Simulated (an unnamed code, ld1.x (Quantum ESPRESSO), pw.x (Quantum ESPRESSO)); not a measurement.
Equation-of-state test of one PAW potential (Bi (Z = 83))

Bi, PAW, made with ld1.x (Quantum ESPRESSO) 7.5 (PBE, scalar-relativistic). Core [Xe] 4f14 5d10, reference 6s2 6p3. Waves: 6s (bound): rcut 1.85, rcutus 1.95 bohr; 6s channel at -0.75 Ry: rcut 1.85, rcutus 1.95 bohr; 6p (bound): rcut 2.25, rcutus 2.70 bohr; 6p channel at 0.05 Ry: rcut 2.25, rcutus 2.70 bohr; 6d channel at 0.5 Ry: rcut 2.50, rcutus 2.90 bohr; 6d channel at 1.25 Ry: rcut 2.50, rcutus 2.90 bohr. Local part: all-electron potential smoothed inside 2.85 bohr (lloc = -2). Core correction: none. Augmentation charge: PSQ, inside the norm-conserving radii.

Atomic tests: cutoffs needed: 10 Ry and 18 Ry (the cutoffs (Ry, on a coarse ladder) from which the occupation-weighted sum of valence levels, in a spherical-Bessel basis at the reference potential, stays within 10 and 1 mRy of its value at 400 Ry); ghost test: no extra level below or beside the all-electron valence levels (s, p, d, f tested) (spherical-Bessel basis up to 400 Ry, 20 bohr box); configuration tests: 2 of 7 tests not solved or not reliable.

Crystal test: sc Bi in pw.x 7.5, no spin, 10³ k-points, Fermi–Dirac smearing 0.01 Ry, cutoffs 40/320 Ry. The reference is all-electron LAPW (unnamed code) with the same functional, mesh and smearing; V0 and B0 come from Birch–Murnaghan fits to the pressures at five volumes. Errors are pseudo minus all-electron; Δ is the rms difference of the E(V) curves that follow from these fits, minima aligned, over ±6 % about the mean V0. Mesh and smearing are coarse, so the numbers serve the comparison and aren't converged zero-temperature values; the lattice is a test structure that the element need not adopt.

All-electron: a0 = 3.278 Å (V0 = 35.23 Å³/atom), B0 = 45.4 GPa.

Q: How far does the potential miss the all-electron equation of state?

A: mean pressure error (GPa): +0.46; a0 (Å): 3.288; a0 error (%): +0.31; B0 error (%): +3.8; Δ (meV/atom): 3.4. Atomic configuration tests: 2 of 7 tests not solved or not reliable.

```
V (Å³/atom)  P all-electron (GPa)  P pseudo (GPa)
     33.381                  2.78            3.43
     34.260                  1.36            1.91
     35.138                  0.12            0.57
     36.016                 -0.95           -0.60
     36.895                 -1.88           -1.60
```

Q: At the middle volume, how do free energy and pressure move when the wave cutoff is lowered (ecutrho held at 320 Ry)?

A:

```csv
cutoff (Ry),shift of F (meV/atom),shift of P (GPa)
18,+13.9,-0.14
24,+3.1,-0.02
32,+2.0,-0.02
```

The run at the middle volume (56 k-points, 8 iterations) took about 8.9 s on one core of a shared host (Intel(R) Xeon(R) Platinum 8488C, 192 threads, 1488 GiB, load 43).
